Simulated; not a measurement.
Theory: DFT PBE, scalar-relativistic, plane waves, PAW. Settings: cutoff 420 eV, Γ-centred meshes spaced at most about 0.3 Å⁻¹, and about 0.25 Å⁻¹ or finer for metals (2π included), Gaussian smearing. No spin polarisation in the final relaxations.

These are static total energies at zero pressure.

Compare these two cells of Ta₂AlN₃, each relaxed at this level.

A.

```
CELL_PARAMETERS angstrom
5.46033 0.00000 0.00000
-2.73017 4.72879 0.00000
0.00000 0.00000 2.83901
ATOMIC_POSITIONS crystal
Ta 0.33333 0.66667 0.50000
Ta 0.66667 0.33333 0.50000
Al 0.00000 0.00000 0.00000
N 0.50000 0.00000 0.00000
N 0.50000 0.50000 0.00000
N 0.00000 0.50000 0.00000
```

B.

```
CELL_PARAMETERS angstrom
5.11442 0.00000 0.00000
-2.55721 4.42922 0.00000
0.00000 0.00000 2.94432
ATOMIC_POSITIONS crystal
Ta 0.33333 0.66667 0.50000
Ta 0.66667 0.33333 0.50000
Al 0.00000 0.00000 0.00000
N 0.36760 0.00000 0.00000
N 0.63240 0.63240 0.00000
N 0.00000 0.36760 0.00000
```

Question: Which is lower in energy, and by how much?

Answer: B is lower, by 259 meV/atom. A has space group P6/mmm (No. 191), 12.2 Å³/atom and no gap on its mesh; B has space group P-62m (No. 189), 11.1 Å³/atom and no gap. Counting N atoms around Al and Ta (those within 1.25 times the shortest such distance or 1.15 times the sum of covalent radii; the shortest distance is added where it is long for a bond), A has Ta 6, Al 6 from 2.7 Å and B has Ta 6, Al 3. The denser one is the lower, and pressure would at first widen the difference. In A, Ta has 6 N at 2.12 Å and 2 Ta at 2.84 Å; around Al lie 6 N at 2.73 Å and 2 Al at 2.84 Å; N has 4 Ta at 2.12 Å, 6 N at 2.73–2.84 Å and 2 Al at 2.73 Å. In B, around Ta lie 6 N at 2.19 Å and 5 Ta at 2.94–2.95 Å; Al has 3 N at 1.88 Å; N is surrounded by 1 Al at 1.88 Å and 4 Ta at 2.19 Å. Both come from invented guesses. A third cell relaxed alike, in P-6m2, lies 39 meV/atom below the lower of the two.

These runs have no spin–orbit coupling, which can matter for Ta. Cells relaxed within their symmetry can be saddle points.

Cost: 3 of the runs behind this (PBE cell relaxation; inputs of 6 atoms) took 28 to 57 s of wall time each, on one thread of Intel Xeon 6975P-C (Granite Rapids). Launch command: `dft run input.yaml --threads 1 --pin off --max-ram 2560MiB --backend cpu --events-out ev --progress --plain --runs-dir out`. The hosts were shared, so the times are rough. The program was a development build.
